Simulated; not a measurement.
Input and command of a plane-wave DFT calculation:

```yaml
crystal:
  lattice:
    - [4.2849468403, 0.0, 0.0]
    - [-2.1424734202, 3.7108728176, 0.0]
    - [0.0, 0.0, 6.8886700101]
  atoms:
    - { symbol: Sc, position: [0.0, 0.0, 0.25] }
    - { symbol: Sc, position: [0.0, 0.0, 0.75] }
    - { symbol: Ta, position: [0.3333333333, 0.6666666667, 0.45] }
    - { symbol: Ta, position: [0.6666666667, 0.3333333333, 0.95] }
    - { symbol: Ta, position: [0.3333333333, 0.6666666667, 0.05] }
    - { symbol: Ta, position: [0.6666666667, 0.3333333333, 0.55] }
basis:
  ecutwfc: 420
kpoints:
  mp_grid: { grid: [6, 6, 4] }
hamiltonian:
  xc: pbe
scf:
  occupations: { method: gaussian, width: 0.1 }
  lower_state_search: "off"
output:
  forces: true
  stress: true
  eigenvalues: true
```

```bash
dft run input.yaml --threads 1 --pin off --max-ram 2560MiB --backend cpu --events-out ev --progress --plain --runs-dir out
```

Processor: Arm Neoverse V2, 1 thread, on a host shared with other jobs.

Task: How long does it run, and how much memory does it take?

Result: About 5 s on 1 thread of Arm Neoverse V2 (shared host), peak memory 0.4 GiB. It solves 45 bands at 21 k points (the mesh reduced by the symmetry that the task leaves, which can be less than the crystal's) with about 2165 plane waves, in 6 SCF iterations.
